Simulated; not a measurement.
Start of a relaxation of HfPb5O2:

```yaml
crystal:
  lattice:
    - [3.40000, 0.00000, 0.00000]
    - [-1.70000, 2.94449, 0.00000]
    - [0.00000, 0.00000, 18.30000]
  atoms:
    - { symbol: Hf, position: [0.00000, 0.00000, 0.00000] }
    - { symbol: Pb, position: [0.00000, 0.00000, 0.17000] }
    - { symbol: Pb, position: [0.00000, 0.00000, 0.83000] }
    - { symbol: Pb, position: [0.66667, 0.33333, 0.66500] }
    - { symbol: Pb, position: [0.33333, 0.66667, 0.33500] }
    - { symbol: Pb, position: [0.00000, 0.00000, 0.50000] }
    - { symbol: O, position: [0.66667, 0.33333, 0.94800] }
    - { symbol: O, position: [0.33333, 0.66667, 0.05200] }
```

Level of theory: DFT PBE, scalar-relativistic, plane waves, PAW. Cutoff 420 eV, Gaussian smearing, Γ-centred meshes. Cell and atoms relax first on a coarse mesh, the cell is then made exact in the group found at 0.06 to 0.08 Å, and last on a converged mesh; the steps can't lower the symmetry of their start. No spin polarisation.

A guess keeps its type if space group and coordination stay and the shape of the cell changes little (axis ratios within about 15 %, angles within 6°); the volume may change.

**Question.** Does this structure survive the relaxation?

**Answer.** It doesn't keep its type. The symmetry stays P-3m1 (No. 164). The volume per atom grows by 21.6 %, from 22.9 to 27.8 Å³. The shortest distance goes from 2.18 Å (Hf–O) to 2.15 Å (Hf–O). The ratio c/a of the conventional cell changes by a factor of 1.25. Counting neighbours within 15 % of an atom's shortest distance, the start has Hf 6, O 3, Pb 4/12 and the end Hf 6, O 3, Pb 9/12. In detail, at the end Hf has 6 O at 2.15 Å and 6 Hf at 3.36 Å; Pb on a site of symmetry 3m is surrounded by 9 Pb at 3.36–3.55 Å; around O lie 3 Hf at 2.15 Å and 3 O at 2.67 Å; 2 more sites not described.

```xyz
8
Lattice="3.3646 0.0000 0.0000 -1.6823 2.9138 0.0000 0.0000 0.0000 22.7153" Properties=species:S:1:pos:R:3 pbc="T T T"
Hf    0.0000    0.0000    0.0000
Pb    0.0000    0.0000    5.2227
Pb    0.0000    0.0000   17.4926
Pb    1.6823    0.9713   14.5159
Pb    0.0000    1.9425    8.1994
Pb    0.0000    0.0000   11.3576
O     1.6823    0.9713   21.7969
O     0.0000    1.9425    0.9184
```

Formation energies are uncorrected and refer to the elements' standard structures at the same level (O₂ as a molecule).

**Question.** At what energy does it end?

**Answer.** −1.13 eV/atom. It lies below the elements, which doesn't yet make it stable against other compounds or structures.

The last run used a 12×12×2 mesh (in the run's order of axes) for its 8-atom cell and Gaussian smearing of 0.10 eV. Spin–orbit coupling, which can matter for Hf and Pb, is left out. A structure relaxed within its symmetry needn't be a true minimum.

In counts of neighbours, a slash parts the counts of unlike sites.

Cost: 3 of the runs behind this (PBE cell relaxation; inputs of 8 atoms) took 49 s to 2.9 min of wall time each, on one thread of AMD EPYC 7R43 (Zen 3). Launch command: `dft run input.yaml --threads 1 --pin off --max-ram 2560MiB --backend cpu --events-out ev --progress --plain --runs-dir out`. The hosts were shared, so the times are rough. The program was a development build.
